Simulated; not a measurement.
## Relaxing Te₃P

The calculation used an electronic-structure code, DFT PBE, scalar-relativistic, plane waves, PAW. Cutoff 420 eV, Γ-centred k mesh, Gaussian smearing, no spin polarisation in the final step.

Te₃P was placed on the sites of a reported Cu3Pd cell (P4/mmm, No. 123), with P in place of Pd, Te in place of Cu, at a guessed volume.

```
CELL_PARAMETERS angstrom
4.81982 0.00000 0.00000
0.00000 4.81982 0.00000
0.00000 0.00000 4.77028
ATOMIC_POSITIONS crystal
Te 0.00000 0.50000 0.50000
Te 0.50000 0.00000 0.50000
Te 0.50000 0.50000 0.00000
P 0.00000 0.00000 0.00000
```

Cell and atoms relax at zero pressure; the relaxation can't lower the symmetry of the start. After a coarse first stage the cell is made exact in the group found at 0.06 Å.

The zero of energy is the elements' standard structures at the same level; no fitted shifts are applied.

Problem. What does it relax into?

Solution. It keeps P4/mmm (No. 123), but not the shape of the type it started on. Conventional cell: a = 5.220 Å, c = 3.691 Å. Around Te on Wyckoff site e (2 atoms of the primitive cell) lie 4 P at 3.20 Å, 4 Te at 3.20 Å and 6 Te at 3.69 Å; Te on Wyckoff site c (1 atom of the primitive cell) has 8 Te at 3.20 Å, 2 Te at 3.69 Å and 4 P at 3.69 Å; P is coordinated by 8 Te at 3.20 Å, 2 P at 3.69 Å and 4 Te at 3.69 Å.

```cif
data_structure
_symmetry_space_group_name_H-M 'P4/mmm'
_symmetry_Int_Tables_number 123
_cell_length_a 5.2204
_cell_length_b 5.2204
_cell_length_c 3.6913
_cell_angle_alpha 90.000
_cell_angle_beta 90.000
_cell_angle_gamma 90.000
_cell_volume 100.60
loop_
_atom_site_label
_atom_site_type_symbol
_atom_site_symmetry_multiplicity
_atom_site_Wyckoff_symbol
_atom_site_fract_x
_atom_site_fract_y
_atom_site_fract_z
_atom_site_occupancy
Te1 Te 2 e 0.00000 0.50000 0.50000 1
Te2 Te 1 c 0.50000 0.50000 0.00000 1
P1 P 1 a 0.00000 0.00000 0.00000 1
```

Problem. What are its volume, energy, density and gap?

Solution. The volume per atom is 25.15 Å³. The density is 6.83 g/cm³ and the energy over the elements is 0.57 eV/atom. The gap on the 10×10×12 mesh is 0 eV (a metal).

The final run used a 10×10×12 mesh on its 4-atom cell and 0.10 eV smearing. For metals, differences of a few meV/atom aren't resolved. Spin–orbit coupling is left out. Symmetry constrained the relaxation, so the result can be a saddle point.

Cost: 3 runs of about 2.6 core-minutes in all, on Arm Neoverse V2 (shared hosts).